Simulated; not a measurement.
Polymorphs of Al2Cl2F

The calculation used DFT PBE, scalar-relativistic, plane waves, PAW. Settings: cutoff 420 eV, Γ-centred meshes spaced at most about 0.3 Å⁻¹, and about 0.25 Å⁻¹ or finer for metals (2π included), Gaussian smearing. No spin polarisation.

The zero of energy is the elements' standard structures at the same level (Cl₂, F₂ as molecules); no fitted shifts are applied.

Temperature and zero-point effects are left out. Only the structures computed here compete, so a lower one can exist. The k mesh leaves some 4 meV/atom of noise in the energy of each metallic cell. No dispersion correction is applied, so the spacing and binding between layers, chains or molecules are poorly described (R-3m, P4/mmm at 33.0 Å³/atom, Immm, P-3m1, I4/mmm and others), and this can change margins and order among such cells. In R-3m, P4/mmm at 33.0 Å³/atom, Immm, P4/mmm at 20.0 Å³/atom, P-3m1 and others an odd number of electrons in the primitive cell allows no gap without spin; a larger cell or a magnetic state could open one. A magnetic state wasn't ruled out in cells without spin, among them R-3m, P4/mmm at 33.0 Å³/atom, Immm, P4/mmm at 20.0 Å³/atom, P-3m1 and others.

Invented guesses were relaxed alike, and ends that match in structure were merged. ΔE counts from the first row. Coordination counts Cl or F atoms around Al (for each partner element, those within 1.25 times its shortest distance or 1.15 times the sum of covalent radii, where it is the nearest in units of that sum or under 1.3; a plus sign parts groups by distance over the sum of covalent radii; the shortest distance is added where it exceeds 1.18 times the sum of covalent radii). The ends were matched against large subsets of the Crystallography Open Database and the Materials Project, so a missing match doesn't prove that a structure is unreported.

| # | reached from | type and space group | atoms | Å³/atom | coordination | ΔE (meV/atom) | gap on mesh (eV) | in databases |
| --- | --- | --- | --- | --- | --- | --- | --- | --- |
| 1 | random cell | R-3m (No. 166) | 5 | 19.4 | Al 4 | 0 | 0.00 | no match |
| 2 | random cell | P4/mmm (No. 123) | 5 | 33.0 | Al 1+4 | 141 | 0.00 | no match |
| 3 | Ho2AlNi2 type (Immm) | Immm (No. 71) | 5 | 18.6 | Al 2 | 149 | 0.00 | no match |
| 4 | random cell | P4/mmm (No. 123) | 5 | 20.0 | Al 2+2 | 163 | 0.00 | no match |
| 5 | LiNi2S2 type (P-3m1) | P-3m1 (No. 164) | 5 | 22.4 | Al 3 from 2.7 Å | 172 | 0.00 | no match |
| 6 | SrIn2Hg2 type (I4/mmm) | I4/mmm (No. 139) | 5 | 23.5 | Al 4 | 586 | 0.00 | no match |
| 7 | random cell | P6/mmm (No. 191) | 5 | 35.6 | Al 1 | 663 | 0.00 | no match |

The lowest: Space group R-3m (No. 166), trigonal, a = 4.394 Å, c = 17.426 Å. Around Al lie 1 F at 1.87 Å and 3 Cl at 2.61 Å; around Cl lie 3 Al at 2.61 Å and 3 F at 2.82 Å; F has 2 Al at 1.87 Å and 6 Cl at 2.82 Å. Its energy over the elements is −1.11 eV/atom. A negative formation energy is needed for stability but isn't enough: competing phases decide. An observed structure of this formula, if there is one, may be missing.

```cif
data_structure
_symmetry_space_group_name_H-M 'P 1'
_symmetry_Int_Tables_number 1
_cell_length_a 6.3386
_cell_length_b 6.3386
_cell_length_c 6.3386
_cell_angle_alpha 40.562
_cell_angle_beta 40.562
_cell_angle_gamma 40.562
_cell_volume 97.14
loop_
_atom_site_label
_atom_site_type_symbol
_atom_site_fract_x
_atom_site_fract_y
_atom_site_fract_z
_atom_site_occupancy
Al1 Al 0.89296 0.89296 0.89296 1
Al2 Al 0.10705 0.10705 0.10705 1
Cl1 Cl 0.40451 0.40451 0.40451 1
Cl2 Cl 0.59549 0.59549 0.59549 1
F1 F 0.00000 0.00000 0.00000 1
```

The second: Space group P4/mmm (No. 123), tetragonal, a = 5.137 Å, c = 6.246 Å. Around Al lie 1 F at 1.88 Å, 1 Al at 2.48 Å and 4 Cl at 2.85 Å; Cl has 4 Al at 2.85 Å; around F lie 2 Al at 1.88 Å. Counting Cl or F atoms around Al, the first has Al 4 and the second has Al 1+4. Cells relaxed within their symmetry can be saddle points.

```
CELL_PARAMETERS angstrom
5.13652 0.00000 0.00000
0.00000 5.13652 0.00000
0.00000 0.00000 6.24571
ATOMIC_POSITIONS crystal
Al 0.50000 0.50000 0.69837
Al 0.50000 0.50000 0.30163
Cl 0.00000 0.50000 0.50000
Cl 0.50000 0.00000 0.50000
F 0.50000 0.50000 0.00000
```

Some types were kept out of the candidates beforehand, so the set may lack a known form.
